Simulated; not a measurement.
## A sheet of InPF₂ under strain

A free-standing layer, 4 atoms in a cell of 4.341 × 4.341 Å at 120° (chair type), 4.32 Å between its outer nuclei, built from a prototype, its stability not tested in these runs. The program: PBE+D3(BJ), PAW, 420 eV, 9×9×1 mesh. It is strained by x per cent equally along both axes, atoms relaxed; y is the tensile stress along x per length. The small cell can't ripple, as a free sheet would under compression.

```
x (%) y (N/m)
 -4.0    -2.00
 -2.0    -0.93
  0.0    -0.01
  2.0     0.76
  4.0     1.39
  7.0        ?
```

Q: Fit y = c1 x + c2 x² to the other rows, give the stiffness, and predict the missing row.

A: Least squares on the rows shown. y = 0.4235 x − 0.01919 x². The stiffness C11 + C12 is 100 c1 = 42 N/m, and the parabola would peak at x = 11 %, far outside the rows, so that is no strength. At x = 7.0 the fit asked for gives 2.02 N/m. The run gave 2.08 N/m, so the fit is 0.06 N/m too low, a small miss on the scale of the series. The form still works here, 38 % of the fitted range beyond its end.

Wall-clock times with 4 atoms in the input, where recorded: PBE+D3(BJ) cell relaxation, 43 s; PBE+D3(BJ) relaxation (5 runs), 38 to 55 s each. They ran on one thread (processor not recorded). The times give a sense of scale, and aren't a controlled comparison. The program was a development build.
